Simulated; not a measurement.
Theory: DFT PBE, scalar-relativistic, plane waves, PAW. Cutoff 420 eV, Γ-centred meshes of about 0.25 Å⁻¹ or finer for metals and 0.3 Å⁻¹ for insulators (2π included), Gaussian smearing. Collinear spin where magnetic atoms keep a moment.

Temperature and zero-point effects are left out.

Two relaxed structures of HfVSe₄:

A. (ferromagnetic moments up to 1.2 μB)

```cif
data_structure
_symmetry_space_group_name_H-M 'P2/m'
_symmetry_Int_Tables_number 10
_cell_length_a 6.2377
_cell_length_b 3.5819
_cell_length_c 6.7837
_cell_angle_alpha 90.000
_cell_angle_beta 90.247
_cell_angle_gamma 90.000
_cell_volume 151.57
loop_
_atom_site_label
_atom_site_type_symbol
_atom_site_symmetry_multiplicity
_atom_site_Wyckoff_symbol
_atom_site_fract_x
_atom_site_fract_y
_atom_site_fract_z
_atom_site_occupancy
Hf1 Hf 1 a 0.00000 0.00000 0.00000 1
V1 V 1 e 0.50000 0.50000 0.00000 1
Se1 Se 2 m 0.65245 0.00000 0.22648 1
Se2 Se 2 n 0.82074 0.50000 0.76260 1
```

B. (ferromagnetic moments up to 1.1 μB)

```cif
data_structure
_symmetry_space_group_name_H-M 'P3m1'
_symmetry_Int_Tables_number 156
_cell_length_a 3.5617
_cell_length_b 3.5617
_cell_length_c 14.2535
_cell_angle_alpha 90.000
_cell_angle_beta 90.000
_cell_angle_gamma 120.000
_cell_volume 156.59
loop_
_atom_site_label
_atom_site_type_symbol
_atom_site_symmetry_multiplicity
_atom_site_Wyckoff_symbol
_atom_site_fract_x
_atom_site_fract_y
_atom_site_fract_z
_atom_site_occupancy
Hf1 Hf 1 a 0.00000 0.00000 0.00073 1
V1 V 1 b 0.33333 0.66667 0.49929 1
Se1 Se 1 a 0.00000 0.00000 0.39087 1
Se2 Se 1 a 0.00000 0.00000 0.60767 1
Se3 Se 1 c 0.66667 0.33333 0.88370 1
Se4 Se 1 b 0.33333 0.66667 0.11773 1
```

Question: Which would you expect to be lower, and how large is the difference?

Answer: A is lower, by 16 meV/atom. A has Hf and V ordered on cadmium iodide sites, space group P2/m (No. 10), 25.3 Å³/atom and no gap on its mesh; B has space group P3m1 (No. 156), 26.1 Å³/atom and no gap. In A, Hf has 6 Se at 2.65–2.66 Å, 2 Hf at 3.58 Å and 4 V at 3.60 Å; V has 6 Se at 2.54–2.57 Å, 2 V at 3.58 Å and 4 Hf at 3.60 Å; around Se on its first site lie 2 V at 2.54 Å and 1 Hf at 2.66 Å; 1 more site not described. In B, Hf is surrounded by 6 Se at 2.65 Å; V has 6 Se at 2.57 Å; around Se on its first site lie 3 V at 2.57 Å; 3 more sites not described. Both come from trial cells of a structure search.

The k mesh leaves some 4 meV/atom of noise in the energy of each metallic cell. Weakly bound directions are ill-defined at this level, which has no dispersion term (P2/m, P3m1), and this can change margins and order among such cells. Spin–orbit coupling, which can matter for Hf, is left out. No Hubbard U is applied to the 3d shell of V. Another magnetic order may lie lower. Cells relaxed within their symmetry can be saddle points.

Of two of the runs behind this (PBE cell relaxation; inputs of 6 atoms), the shorter took 2.2 min of wall time and the longer 25 min, on 1 to 4 threads of Arm Neoverse V1. Launch command of the longer: `dft run input.yaml --threads 1 --pin off --max-ram 2560MiB --backend cpu --events-out ev --progress --plain --runs-dir out`. The hosts were shared, so the times are rough. The program was a development build.
